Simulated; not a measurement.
# Ni3TeO6: one geometry, two states

Aim: solve Ni3TeO6 (a thin film with vacuum on both sides) from each of its saved states, at one geometry and mesh, and see which is lowest and how they differ.

Program: an electronic-structure code. Level of theory: DFT, r2SCAN, with U_eff = 5.46 eV on Ni d, plane waves, PAW. These are calculated values, not measurements.

**1. Geometry**

Cell: a = 5.132 Å, b = 5.117 Å, c = 16.118 Å, α = 90.00°, β = 90.00°, γ = 59.91°. Nearest neighbours (Å) of the first eight atoms: Te1: 3 O at 1.95 to 2.05; Ni2: 6 O at 1.95 to 2.24; Ni3: 6 O at 1.90 to 2.21; Ni4: 3 O at 2.03 to 2.19, 1 Ni at 2.87, 3 Te at 2.93 to 3.03; O5: 2 Ni at 2.03 to 2.24; O6: 2 Ni at 1.90 to 2.20; O7: 2 Ni at 2.06 to 2.15; O8: 3 Ni at 1.95 to 2.21, 1 Te at 1.99.

Coordinates:

```
Te Ni O
1.0
     5.13220    0.00000    0.00000
     2.56489    4.42719    0.00000
     0.00000    0.00000   16.11837
Te Ni O
1 3 6
Direct
  0.64570 0.65073 0.04941
  0.29594 0.30759 0.16383
  0.97604 0.96709 0.20477
  0.99032 0.98408 0.02677
  0.60908 0.99412 0.26066
  0.28728 0.62027 0.25900
  0.01986 0.30100 0.26320
  0.29180 0.96633 0.11104
  0.66650 0.29202 0.11226
  0.95765 0.67134 0.11333
```

The states: A, Ni2 up, Ni3 up, Ni4 up, O5 down, O6 down, O7 down (collinear spin); B, Ni2 up, Ni3 up, Ni4 down, O5 down, O6 down, O7 down (collinear spin). Each run reads its own saved solution as saved_state.

**2. State A: the run**

input.yaml

```yaml
crystal:
  lattice:
    - [5.1322, 0.0, 0.0]
    - [2.564894, 4.427186, 0.0]
    - [0.0, 0.0, 16.118365]
  atoms:
    - { symbol: Te, position: [0.645695, 0.650732, 0.049407], spin: 0.0 }
    - { symbol: Ni, position: [0.295942, 0.307594, 0.16383], spin: 2.0 }
    - { symbol: Ni, position: [0.976044, 0.967094, 0.204772], spin: 2.0 }
    - { symbol: Ni, position: [0.990317, 0.984076, 0.026766], spin: 2.0 }
    - { symbol: O, position: [0.609083, 0.994124, 0.26066], spin: 0.0 }
    - { symbol: O, position: [0.287275, 0.620269, 0.259003], spin: 0.0 }
    - { symbol: O, position: [0.019857, 0.301, 0.263196], spin: 0.0 }
    - { symbol: O, position: [0.291804, 0.966329, 0.111037], spin: 0.0 }
    - { symbol: O, position: [0.666502, 0.292024, 0.112258], spin: 0.0 }
    - { symbol: O, position: [0.957652, 0.671338, 0.113329], spin: 0.0 }
kpoints:
  mp_grid: { grid: [4, 4, 1], shift: [0.0, 0.0, 0.0] }
magnetization:
  spin_polarized: true
scf:
  occupations: { method: fermi_dirac }
  lower_state_search: "off"
  max_iter: 200
hamiltonian:
  pseudopotentials: { kind: paw }
  xc: r2scan
  hubbard:
    projectors: all-electron-ortho-atomic
    sites: [{ species: Ni, l: d, u_eff: 5.46 }]
basis:
  ecutwfc: 500
  fft_grid_basis: typed
output:
  forces: true
  stress: true
  eigenvalues: true
  populations: true
  elf: true
  write_potential: true
  volumetric_format: npy
  dos:
    e_range: [-12, 8]
    de: 0.05
    projected: { site_lists: { Ni: [Ni], O: [O], Te: [Te] } }
    method: { smearing: { sigma: 0.1, scheme: gaussian } }
  write_density: true
checkpoint:
  read: saved_state
```

Started as:

```console
$ dft run input.yaml --threads 2 --pin off --max-ram 5120MiB --backend cpu --events-out ev --progress --plain --runs-dir out
```

**4. Run from state B**

input.yaml

```yaml
crystal:
  lattice:
    - [5.1322, 0.0, 0.0]
    - [2.564894, 4.427186, 0.0]
    - [0.0, 0.0, 16.118365]
  atoms:
    - { symbol: Te, position: [0.645695, 0.650732, 0.049407] }
    - { symbol: Ni, position: [0.295942, 0.307594, 0.16383], spin: 2.0 }
    - { symbol: Ni, position: [0.976044, 0.967094, 0.204772], spin: 2.0 }
    - { symbol: Ni, position: [0.990317, 0.984076, 0.026766], spin: -2.0 }
    - { symbol: O, position: [0.609083, 0.994124, 0.26066] }
    - { symbol: O, position: [0.287275, 0.620269, 0.259003] }
    - { symbol: O, position: [0.019857, 0.301, 0.263196] }
    - { symbol: O, position: [0.291804, 0.966329, 0.111037] }
    - { symbol: O, position: [0.666502, 0.292024, 0.112258] }
    - { symbol: O, position: [0.957652, 0.671338, 0.113329] }
kpoints:
  mp_grid: { grid: [4, 4, 1], shift: [0.0, 0.0, 0.0] }
magnetization:
  spin_polarized: true
scf:
  occupations: { method: fermi_dirac }
  lower_state_search: "off"
  max_iter: 200
hamiltonian:
  pseudopotentials: { kind: paw }
  xc: r2scan
  hubbard:
    projectors: all-electron-ortho-atomic
    sites: [{ species: Ni, l: d, u_eff: 5.46 }]
basis:
  ecutwfc: 500
  fft_grid_basis: typed
output:
  forces: true
  stress: true
  eigenvalues: true
  bader: true
  populations: true
  elf: true
  write_potential: true
  volumetric_format: npy
  dos:
    e_range: [-12, 8]
    de: 0.05
    projected: { site_lists: { Ni: [Ni], O: [O], Te: [Te] } }
    method: { smearing: { sigma: 0.1, scheme: gaussian } }
  write_density: true
checkpoint:
  read: saved_state
```

(Steps that only read results are left out.)

What does the calculation give? Wanted: for each run, free energy; largest site moment; size of the net moment; gap; pressure; largest force.

The runs gave:

```tsv
state	free energy (meV/atom)	largest site moment (μB)	size of the net moment (μB/cell)	gap (eV)	pressure (GPa)	largest force (eV/Å)	SCF cycles
A	1.8	1.69	1.87	narrow gap	-1.8	3.81	23
B	0.0	1.69	0.91	metal	-1.8	3.77	22
```

**Reading.** State B wins by 1.8 meV per atom over A. They differ in kind: A is a narrow gap, B is a metal. The atoms are far from rest (forces to 3.8 eV/Å), so order and character hold for this geometry alone. Every run converged, so convergence alone does not show that a state is the lowest.

Limits of this run: the exchange-correlation potential is rough where the density is thin; the k mesh is coarse for a cell without a gap; the gap is not wide against the smearing; stress is the mean over slab and vacuum.

Cost: of two timed runs behind this (inputs of 10 atoms), the shorter took 3.9 min of wall time and the longer 4.6 min, on 2 threads of Arm Neoverse V1. The hosts were shared with other jobs. The program was a development build.
